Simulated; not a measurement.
System: AlP (zinc blende type), 2 atoms in the cell.

```yaml
crystal:
  lattice:
    - [0.00000, 2.75500, 2.75500]
    - [2.75500, 0.00000, 2.75500]
    - [2.75500, 2.75500, 0.00000]
  atoms:
    - { symbol: Al, position: [0.00000, 0.00000, 0.00000] }
    - { symbol: P, position: [0.25000, 0.25000, 0.25000] }
```
Lattice in Å, positions in fractions of it.

Code and potentials: all-electron LAPW. Settings of the plain PBE run: k-mesh 6×6×6 Γ-centred; Fermi–Dirac smearing of 0.02 eV; no spin polarisation.

Plain PBE gives:

```json
{"Pressure": "-0.11 GPa", "Gap on the mesh": "1.63 eV"}
```

Question: What changes under PBE with spin–orbit coupling?

Answer: The pressure stays at -0.11 GPa; the gap goes down by 0.02 eV to 1.61 eV.

Question: What changes under r²SCAN?

Answer: The pressure falls by 1.38 GPa to -1.49 GPa; the gap increases by 0.32 eV to 1.95 eV.

A gap read on the mesh is an upper bound of this method's gap, since the mesh can miss a band edge. Semilocal functionals give gaps that mostly lie well below measured ones.
